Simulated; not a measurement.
**GeS, one cell by several methods**

```yaml
crystal:
  lattice:
    - [4.61543, 0.00000, 0.00000]
    - [-2.30771, 3.99708, 0.00000]
    - [0.00000, 0.00000, 5.58147]
  atoms:
    - { symbol: Ge, position: [0.33333, 0.66667, 0.96699] }
    - { symbol: Ge, position: [0.66667, 0.33333, 0.46699] }
    - { symbol: S, position: [0.33333, 0.66667, 0.40901] }
    - { symbol: S, position: [0.66667, 0.33333, 0.90901] }
```

Atom numbers follow the list: Ge1, Ge2, S3, S4.

The structure comes from a relaxation in the same program, started in the wurtzite type, and has space group P6_3mc. Whether it is a known phase or the ground state wasn't checked.

All numbers are computed: DFT, PBE, PAW with the program's default frozen-core files, scalar-relativistic; DFT, PBE, all-electron PAW with datasets made for the crystal, scalar-relativistic; DFT, PBE, all-electron LAPW, scalar-relativistic.

For PAW: a Γ-centred 10×10×6 k mesh, Fermi–Dirac smearing of 0.03 eV, cutoff 420 eV, no spin polarisation. The crystal-made all-electron datasets (AE datasets) take a cutoff of 200 eV at this cell. LAPW targets a basis error of 1 meV/atom. The runs share mesh, smearing and spin set-up. Plane-wave (PAW) pressures include the program's estimate of the Pulay term.

Stress and pressure are positive in compression.

Levels count from the top of the valence band.

```
                             quantity     PAW  AE datasets    LAPW
                       pressure (GPa)    0.01         0.02    0.03
                        band gap (eV)   1.006        1.005   1.005
       highest filled level at K (eV)  -0.464       -0.465  -0.465
         lowest empty level at K (eV)   2.558        2.557   2.557
       highest filled level at A (eV)  -1.774       -1.776  -1.776
         lowest empty level at A (eV)   1.674        1.674   1.674
       highest filled level at L (eV)  -0.913       -0.914  -0.914
         lowest empty level at L (eV)   1.513        1.513   1.513
field gradient Vzz at Ge1 (10²¹ V/m²)   -5.42        -5.47       –
 field gradient Vzz at S3 (10²¹ V/m²)    1.19         1.19       –
```

PAW's pressure differs from the LAPW value by -0.02 GPa.

Run times: 3 timed runs behind this (inputs of 4 atoms) needed 48 s to 2 min of wall time each, on one thread (processor not recorded). The program was a development build.
